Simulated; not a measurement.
YC in the CsCl-type structure

Level of theory: DFT, PBE, scalar-relativistic, no spin polarisation; plane waves to 420 eV with PAW datasets, Γ-centred 4×8×8 mesh, 0.05 eV Gaussian smearing; PAW files: the program's generated set soft_2.

```xyz
4
Lattice="6.2004 0.0000 0.0000 0.0000 3.1002 0.0000 0.0000 0.0000 3.1002" Properties=species:S:1:pos:R:3 pbc="T T T"
Y     0.0000    0.0000    0.0000
C     1.5501    1.5501    1.5501
Y     3.1002    0.0000    0.0000
C     4.6503    1.5501    1.5501
```

The cell came from substitution into a structure type; whether the compound takes it is for experiment to say.

The cell above (space group Pm-3m at a tolerance of 0.05 Å) comes from a relaxation within its symmetry on a finer mesh. All atoms were then moved at random (spread 0.10 Å) and the cell was relaxed without symmetry.

Question: What does it relax into?

Answer: It doesn't stay. The energy falls by 546.1 meV/atom and the symmetry goes from Pm-3m to P6_3/mmc (No. 194, tolerance 0.05 Å), with a volume change of 9.7 %. It stays metallic.

The relaxed cell:

```xyz
4
Lattice="5.6050 0.0000 0.0000 0.0000 3.5432 0.9463 0.0000 0.9463 3.5432" Properties=species:S:1:pos:R:3 pbc="T T T"
Y    -0.0129   -0.8238   -0.7722
C     1.3882    2.1688    2.2204
Y     2.7894    0.6719    0.7235
C     4.1907    2.1688    2.2204
```

Conventional cell at that tolerance: a = 3.67 Å, b = 3.67 Å, c = 5.60 Å, α = 90.00°, β = 90.00°, γ = 120.00°.

The k-mesh is coarse, so small energy differences aren't converged.

Wall-clock times with 4 atoms in the input, where recorded: PBE single point, 1.4 s; PBE cell relaxation, 2.6 min. They ran on 2 threads of Arm Neoverse V2. Launch command: `dft run input.yaml --threads 2 --pin off --max-ram 2662MiB --backend cpu --events-out ev --progress --plain --runs-dir out`. Each time covers all that its run computed. The hosts were shared, so the times are rough. The program was a development build.
